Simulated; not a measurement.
## Two states of Zr2Fe

```
Fe Zr
1.0
     5.53768    0.00000    0.00000
    -2.40324   -4.66089    0.00000
     0.00000    0.00000   19.97271
Fe Zr
2 4
Direct
  0.10311 0.11529 0.46221
  0.56961 0.55579 0.45648
  0.08093 0.58357 0.42558
  0.95256 0.80506 0.57442
  0.58875 0.06840 0.50033
  0.25537 0.40701 0.55909
```

Level: r2SCAN, dipole correction along c; 500 eV; 4×4×1 (shifted by 0.5, 0, 0 steps) mesh; fermi-dirac occupations (width 0.1 eV); the program, fixed geometry.

State A: Fe1 up, Fe2 down, Zr4 down (collinear spin). State B: Fe1 up, Fe2 up, Zr3 down, Zr5 down (collinear spin).

Which state is lower, and how do they differ?

State B is lower by 40.2 meV an atom at zero smearing; in free energy at this smearing B lies -39.0 meV an atom from A.

| state | free energy (meV/atom) | largest moment in a small sphere (μB) | net moment (μB/cell) | gap on mesh (eV) | pressure (GPa) | largest force (eV/Å) |
| --- | --- | --- | --- | --- | --- | --- |
| A | 39.0 | 2.55 | 1.15 | metal | -1.5 | 1.88 |
| B | 0.0 | 2.61 | 2.68 | metal | -1.3 | 1.78 |

Origin: a slab in vacuum, so it need not be a known compound. Caveats: the exchange-correlation potential is rough where the density is thin; the k mesh is coarse if the cell is a metal; atoms or cell far from equilibrium; stress is the mean over slab and vacuum.

Timing: of two timed runs behind this (inputs of 6 atoms), the shorter needed 6.7 min of wall time and the longer 7.1 min, on one thread (processor not recorded). The program was a development build.
